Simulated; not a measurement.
Relaxed sheet of Ta₂CF₂ (a trial structure of the M2XT2 hcp type), cell area A = 7.682 Å²:

```
CELL_PARAMETERS angstrom
2.97823 0.00000 0.00000
-1.48912 2.57923 0.00000
0.00000 0.00000 34.00000
ATOMIC_POSITIONS crystal
Ta 0.33333 0.66667 0.53973
Ta 0.66667 0.33333 0.46027
C 0.00000 0.00000 0.50000
F 0.00000 0.00000 0.58221
F 0.00000 0.00000 0.41779
```

Theory: DFT PBE+D3(BJ), scalar-relativistic, plane waves, PAW. Plane waves to 420 eV, a k mesh through Γ of 15×15×1 on the computed 5-atom cell and Gaussian smearing (0.10 eV); no spin polarisation. No periodic images along c.

Under strain along x with y held, atoms relaxed, stress positive in compression; ΔE is the free energy at this smearing, of which the stress is the derivative:

```
strain (%)  σxx (N/m)  σyy (N/m)  ΔE (meV/cell) thickness (Å)
        -2      6.236      2.241          29.30          5.622
        +2     -5.451     -2.145          26.41          5.560
```

Problem. Which in-plane elastic constants follow from the stresses?

Solution. Central differences over Δε = 0.04 give C11 = 292.2 N/m from the stress along the strain and C12 = 109.7 N/m from the stress across it. The sheet is hexagonal, so C22 = C11: Poisson's ratio is C12/C11 = 0.38, Young's modulus (C11² − C12²)/C11 = 251 N/m and the shear modulus (C11 − C12)/2 = 91.3 N/m.

Problem. Do the energies agree?

Solution. The second difference [ΔE(−ε) + ΔE(+ε)]/(A·ε²) = (29.30 + 26.41) meV/(7.682 Å² × 0.0004) × 16.02 N/m per eV/Å² = 290.4 N/m should equal C11 = 292.2 N/m; they differ by 0.6 %, so the two routes agree. The stress in compression and in tension differ in size because of the third-order constants.

Problem. The unstrained thickness between the outer atoms is 5.590 Å. How does it respond?

Solution. d ln t/dε = (5.560 − 5.622)/(5.590 × 0.04) = -0.28: the sheet thins as it is stretched, as its bonds turn towards the plane.

Wall times with 5 atoms in the input, where recorded: PBE+D3(BJ) cell relaxation, 54 s; PBE+D3(BJ) relaxation (3 runs), 1.7 to 1.8 min each. They ran on one thread (processor not recorded). This isn't a like-for-like benchmark. The program was a development build.
